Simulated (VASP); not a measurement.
# CuF in VASP: one cell, several levels of theory

Aim: gap, levels, forces and stress of zincblende CuF, under -0.5 % equal strain in all directions at fixed geometry. Runs: PBE, r2SCAN. The results are then set beside those of the unnamed code for the same cell. This is a trial cell built on a prototype, not taken from a measured structure, and it needn't be the compound's ground state.

Code: VASP 6.6.1. PAW datasets, plane waves. (Calculated; spin-unpolarised; the phase may be known or hypothetical.)

## 1. The cell

The cell comes from an earlier relaxation with r2SCAN in another program.

Space group F-43m (No. 216), cubic; a = 4.756 Å in the conventional setting, 13.45 Å³ an atom. Near Cu stand 4 F at 2.06 Å; near F stand 4 Cu at 2.06 Å.

Coordinates:

```cif
data_structure
_symmetry_space_group_name_H-M 'P 1'
_symmetry_Int_Tables_number 1
_cell_length_a 3.3630
_cell_length_b 3.3630
_cell_length_c 3.3630
_cell_angle_alpha 60.000
_cell_angle_beta 60.000
_cell_angle_gamma 60.000
_cell_volume 26.89
loop_
_atom_site_label
_atom_site_type_symbol
_atom_site_fract_x
_atom_site_fract_y
_atom_site_fract_z
_atom_site_occupancy
Cu1 Cu 0.00000 0.00000 0.00000 1
F1 F 0.25000 0.25000 0.25000 1
```

## 2. PBE at this geometry

File INCAR:

```
ENCUT = 520.000000
SIGMA = 0.020000
EDIFF = 1.00e-07
GGA = PE
PREC = Accurate
IBRION = -1
ISIF = 2
ISMEAR = -1
NBANDS = 16
NELM = 120
NSW = 0
LASPH = .TRUE.
LCHARG = .TRUE.
LELF = .TRUE.
LWAVE = .FALSE.
LREAL = .FALSE.
```

File KPOINTS:

```
KPOINTS created by Atomic Simulation Environment
0
Gamma
10 10 10
0 0 0
```

File KPOINTS_OPT:

```
special points
7
Reciprocal
0.0000000000 0.0000000000 0.0000000000 1
-0.5000000000 -0.5000000000 0.0000000000 1
-0.3750000000 -0.3750000000 0.2500000000 1
-0.3750000000 0.0000000000 0.3750000000 1
0.0000000000 0.0000000000 0.5000000000 1
-0.5000000000 -0.2500000000 0.2500000000 1
-0.1500000000 -0.1500000000 0.0000000000 1
```

File POSCAR:

```
Cu F
 1.0000000000000000
     0.0000000000000000    2.3779736561000000    2.3779736561000000
     2.3779736561000000    0.0000000000000000    2.3779736561000000
     2.3779736561000000    2.3779736561000000    0.0000000000000000
 Cu  F
   1   1
Cartesian
  0.0000000000000000  0.0000000000000000  0.0000000000000000
  1.1889868280500000  1.1889868280500000  1.1889868280500000
```

The run uses the recommended PBE PAW datasets (18 valence electrons a neutral cell).

Command:

```bash
$ mpirun -np 1 vasp_std
```

Printed to the terminal (iteration lines stand in OSZICAR):

```text
POSCAR found type information on POSCAR CuF
 POSCAR found :  2 types and       2 ions
 LDA part: xc-table for (Slater+PW92), standard interpolation
 POSCAR, INCAR and KPOINTS ok, starting setup
 FFT: planning ... GRIDC
 FFT: planning ... GRID_SOFT
 FFT: planning ... GRID
 WAVECAR not read
 entering main loop
 Start KPOINTS_OPT (optional k-point list driver)
k-point batch [1-7\7]
```

OSZICAR:

```text
N       E                     dE             d eps       ncg     rms          rms(c)
DAV:   1     0.119748138570E+03    0.11975E+03   -0.94609E+03  1552   0.162E+03
DAV:   2    -0.505380106144E+00   -0.12025E+03   -0.10906E+03  1568   0.309E+02
DAV:   3    -0.777115771884E+01   -0.72658E+01   -0.70902E+01  1904   0.796E+01
DAV:   4    -0.786514298332E+01   -0.93985E-01   -0.93908E-01  1688   0.868E+00
DAV:   5    -0.786731741921E+01   -0.21744E-02   -0.21744E-02  2096   0.132E+00    0.558E+00
DAV:   6    -0.739947499017E+01    0.46784E+00   -0.29806E+00  2240   0.414E+01    0.424E+00
DAV:   7    -0.711074973904E+01    0.28873E+00   -0.12069E+00  1656   0.293E+01    0.109E+00
DAV:   8    -0.710446218355E+01    0.62876E-02   -0.63897E-02  2192   0.364E+00    0.539E-01
DAV:   9    -0.710146052757E+01    0.30017E-02   -0.10040E-02  2248   0.164E+00    0.146E-01
DAV:  10    -0.710140883496E+01    0.51693E-04   -0.19260E-03  1928   0.907E-01    0.826E-02
DAV:  11    -0.710139266938E+01    0.16166E-04   -0.29654E-04  1960   0.444E-01    0.395E-02
DAV:  12    -0.710136934173E+01    0.23328E-04   -0.61234E-05  2384   0.952E-02    0.445E-03
DAV:  13    -0.710136958466E+01   -0.24293E-06   -0.25764E-06  2192   0.299E-02    0.230E-03
DAV:  14    -0.710136956497E+01    0.19688E-07   -0.32932E-07  1856   0.881E-03
   1 F= -.71013696E+01 E0= -.71000683E+01  d E =-.260251E-02
       N       E                     dE             ncg
DAV:   1     0.160624272035E+04   -0.35196E+04      232
DAV:   2     0.795218218154E+03   -0.81102E+03      248
DAV:   3     0.752855582396E+03   -0.42363E+02      288
DAV:   4     0.752327793726E+03   -0.52779E+00      256
DAV:   5     0.752314578068E+03   -0.13216E-01      320
DAV:   6     0.752314346355E+03   -0.23171E-03      264
DAV:   7     0.752314335850E+03   -0.10505E-04      312
DAV:   8     0.752314335347E+03   -0.50385E-06      224
DAV:   9     0.752314335322E+03   -0.24810E-07      288
```

The lines after F= are the extra pass for the points of KPOINTS_OPT, at fixed density; their E is not a total energy.

OUTCAR, selected sections:

```text
k-points           NKPTS =     47   k-points in BZ     NKDIM =     47   number of bands    NBANDS=     16

   NELECT =      18.0000    total number of electrons

   dimension x,y,z NGX =    28 NGY =   28 NGZ =   28
   dimension x,y,z NGXF=    56 NGYF=   56 NGZF=   56

  energy-cutoff  :      520.00
  volume of cell :       26.89
      direct lattice vectors                 reciprocal lattice vectors
     0.000000000  2.377973656  2.377973656    -0.210263053  0.210263053  0.210263053
     2.377973656  0.000000000  2.377973656     0.210263053 -0.210263053  0.210263053
     2.377973656  2.377973656  0.000000000     0.210263053  0.210263053 -0.210263053

 k-points in reciprocal lattice and weights: KPOINTS created by Atomic Simulation Env
   0.00000000  0.00000000  0.00000000       0.001
   0.10000000  0.00000000  0.00000000       0.008
   0.20000000  0.00000000  0.00000000       0.008
   0.30000000  0.00000000  0.00000000       0.008
   0.40000000  0.00000000  0.00000000       0.008
   0.50000000  0.00000000  0.00000000       0.004
   0.10000000  0.10000000  0.00000000       0.006
   0.20000000  0.10000000  0.00000000       0.024
[... 39 more k-points ...]

 E-fermi :   3.2612

 k-point     1 :       0.0000    0.0000    0.0000
  band No.  band energies     occupation
      1     -21.5455      2.00000
      2      -3.1156      2.00000
      3      -3.1156      2.00000
      4      -3.1156      2.00000
      5       1.6887      2.00000
      6       2.3272      2.00000
      7       2.3272      2.00000
      8       3.2694      0.79826
      9       3.2694      0.79822
     10       3.2694      0.79822
     11      16.1604      0.00000
     12      16.1604      0.00000
     13      16.1604      0.00000
     14      21.9621      0.00000
     15      22.1517      0.00000
     16      22.1517      0.00000

 k-point     2 :       0.1000    0.0000    0.0000
  band No.  band energies     occupation
      1     -21.5285      2.00000
      2      -3.2727      2.00000
      3      -3.1099      2.00000
      4      -3.1099      2.00000
      5       2.0371      2.00000
      6       2.3166      2.00000
      7       2.3166      2.00000
      8       3.2107      1.85197
      9       3.2565      1.11760
     10       3.2565      1.11756
     11      15.1068      0.00000
     12      16.1798      0.00000
     13      16.1798      0.00000
     14      20.9904      0.00000
     15      21.7080      0.00000
     16      21.7080      0.00000

 k-point     3 :       0.2000    0.0000    0.0000
  band No.  band energies     occupation
      1     -21.4833      2.00000
      2      -3.6077      2.00000
      3      -3.0958      2.00000
      4      -3.0958      2.00000
      5       2.3028      2.00000
      6       2.3028      2.00000
      7       2.6640      2.00000
      8       3.2103      1.85458
      9       3.2103      1.85457
     10       3.3259      0.07600
     11      13.1067      0.00000
     12      16.1606      0.00000
     13      16.1606      0.00000
     14      20.0375      0.00000
     15      21.2206      0.00000
     16      21.2206      0.00000

 k-point     4 :       0.3000    0.0000    0.0000
  band No.  band energies     occupation
      1     -21.4282      2.00000
      2      -3.9235      2.00000
      3      -3.0805      2.00000
      4      -3.0805      2.00000
      5       2.3178      2.00000
      6       2.3178      2.00000
      7       2.5578      2.00000
      8       3.1245      1.99785
      9       3.1245      1.99785
     10       4.4507      0.00000
     11      11.0988      0.00000
     12      16.0065      0.00000
     13      16.0066      0.00000
     14      19.4091      0.00000
     15      21.2187      0.00000
     16      21.2187      0.00000

 k-point     5 :       0.4000    0.0000    0.0000
  band No.  band energies     occupation
      1     -21.3830      2.00000
      2      -4.1268      2.00000
      3      -3.0698      2.00000
      4      -3.0698      2.00000
      5       2.3494      2.00000
      6       2.3661      2.00000
      7       2.3661      2.00000
      8       3.0218      1.99999
      9       3.0218      1.99999
     10       5.8725      0.00000
     11       9.2990      0.00000
     12      15.8047      0.00000
     13      15.8047      0.00000
     14      19.0756      0.00000
     15      21.5182      0.00000
     16      21.5182      0.00000

 k-point     6 :       0.5000    0.0000    0.0000
  band No.  band energies     occupation
      1     -21.3652      2.00000
      2      -4.1949      2.00000
      3      -3.0661      2.00000
      4      -3.0661      2.00000
      5       2.2644      2.00000
      6       2.3983      2.00000
      7       2.3983      2.00000
      8       2.9695      2.00000
      9       2.9695      2.00000
     10       7.0027      0.00000
     11       8.0636      0.00000
     12      15.7158      0.00000
     13      15.7158      0.00000
     14      18.9745      0.00000
     15      21.6912      0.00000
     16      21.6912      0.00000

 k-point     7 :       0.1000    0.1000    0.0000
  band No.  band energies     occupation
      1     -21.5226      2.00000
      2      -3.3024      2.00000
      3      -3.1168      2.00000
      4      -3.1168      2.00000
      5       2.1548      2.00000
      6       2.2772      2.00000
      7       2.3466      2.00000
      8       3.2277      1.68454
      9       3.2277      1.68452
     10       3.2322      1.62085
     11      15.3998      0.00000
     12      15.8706      0.00000
     13      15.8706      0.00000
     14      19.5225      0.00000
     15      23.0084      0.00000
     16      23.0084      0.00000

 k-point     8 :       0.2000    0.1000    0.0000
  band No.  band energies     occupation
      1     -21.4872      2.00000
      2      -3.5521      2.00000
      3      -3.1122      2.00000
      4      -3.1109      2.00000
      5       2.2294      2.00000
      6       2.3589      2.00000
      7       2.7368      2.00000
      8       3.1315      1.99695
      9       3.1730      1.97600
     10       3.3085      0.17193
     11      13.8511      0.00000
     12      15.6814      0.00000
     13      15.8790      0.00000
     14      18.6498      0.00000
     15      22.3060      0.00000
     16      23.0253      0.00000

[... the tables of k-points 9 to 47 left out ...]

  Total        0.9634275      0.9634275      0.9634275     -0.0000000      0.0000000     -0.0000000
  in kB       57.3955853     57.3955853     57.3955853     -0.0000000      0.0000000     -0.0000000
  external PRESSURE =      57.3955853 kB  Pullay stress =       0.0000000 kB

 POSITION                                       TOTAL-FORCE (eV/Angst)
 -----------------------------------------------------------------------------------
      0.00000      0.00000      0.00000        -0.000000     -0.000000      0.000000
      1.18899      1.18899      1.18899         0.000000      0.000000     -0.000000
 -----------------------------------------------------------------------------------
    total drift:                               -0.000000     -0.000000     -0.000000

  FREE ENERGIE OF THE ION-ELECTRON SYSTEM (eV)
  ---------------------------------------------------
  free  energy   TOTEN  =        -7.1013695650 eV

  energy  without entropy=       -7.0987670543  energy(sigma->0) =       -7.10006831
```

Hardware: 1 MPI rank of Intel Xeon 6975P-C, shared host.

The levels at the points of KPOINTS_OPT are read from vasprun.xml.

Band energies at the special points (eV, zero at the top of v, the last band that the electrons fill by count):

```tsv
point	v−1	v	c	c+1
Γ	0.00	0.00	0.00	12.89
X	-0.50	-0.50	4.47	6.38
U	-0.52	-0.38	5.44	6.25
K	-0.52	-0.38	5.44	6.25
L	-0.30	-0.30	3.73	4.79
W	-0.62	-0.30	5.88	6.47
```

At the PBE level the bands overlap by 0.07 eV: a metal or semimetal. Pressure: 5.74 GPa; the forces vanish within 0.01 eV/Å.

Axes a, b and c in the maps are those of this run's conventional cell (a, b, c = 4.756, 4.756, 4.756 Å).

Density in a lattice plane of the grid's cell (edges 4.76 and 4.76 Å, at 0.000 of the third edge), which holds Cu.

Ten even steps from ' ' (0.02 e/Å³) to '@' (18.06 e/Å³):
```
##**--..                                  ..--**
--::..                                      ..::
                                                
                                                
                                                
                                                
                                                
                    ..::--::..                  
                  ..--**##**--..                
                  ..==%%@@%%==..                
                  ..--**##**--..                
                    ..::--::..                  
                                                
                                                
                                                
                                                
                                                
--::..                                      ..::
##**--..                                  ..--**
@@%%==..                                  ..==%%
```
Columns run along the first of these edges and rows up along the second, over one cell in 24 and 20 even steps from the bottom left corner. Atoms in the plane (fractional): Cu at (0.00, 0.00), Cu at (0.50, 0.50).

ELF in the same plane.

Values, 12 rows by 12 columns:
```
0.01 0.05 0.14 0.08 0.04 0.02 0.02 0.02 0.04 0.08 0.14 0.05
0.14 0.14 0.09 0.09 0.07 0.04 0.04 0.04 0.07 0.09 0.09 0.14
0.10 0.08 0.09 0.12 0.09 0.08 0.10 0.08 0.09 0.12 0.09 0.08
0.04 0.04 0.07 0.09 0.09 0.14 0.14 0.14 0.09 0.09 0.07 0.04
0.02 0.02 0.04 0.08 0.14 0.05 0.01 0.05 0.14 0.08 0.04 0.02
0.01 0.02 0.04 0.10 0.14 0.01 0.01 0.01 0.14 0.10 0.04 0.02
0.02 0.02 0.04 0.08 0.14 0.05 0.01 0.05 0.14 0.08 0.04 0.02
0.04 0.04 0.07 0.09 0.09 0.14 0.14 0.14 0.09 0.09 0.07 0.04
0.10 0.08 0.09 0.12 0.09 0.08 0.10 0.08 0.09 0.12 0.09 0.08
0.14 0.14 0.09 0.09 0.07 0.04 0.04 0.04 0.07 0.09 0.09 0.14
0.01 0.05 0.14 0.08 0.04 0.02 0.02 0.02 0.04 0.08 0.14 0.05
0.01 0.01 0.14 0.10 0.04 0.02 0.01 0.02 0.04 0.10 0.14 0.01
```
Columns run along the first of these edges and rows up along the second, over one cell in 12 and 12 even steps from the bottom left corner. Atoms in the plane (fractional): Cu at (0.00, 0.00), Cu at (0.50, 0.50).

Both are smooth fields of the valence electrons: close to the nuclei they are not physical.

Maxima of ELF outside the ion cores: 0.82 in the shell around F, 0.5 Å from F.

[end of part 1 of 2]

Wall time of the runs with 2 atoms in the input: PBE single point, 12 s; r2SCAN single point, 54 s. They ran on one MPI rank of Intel Xeon 6975P-C. The times give a sense of scale, and aren't a controlled comparison. The machines were shared with other jobs.
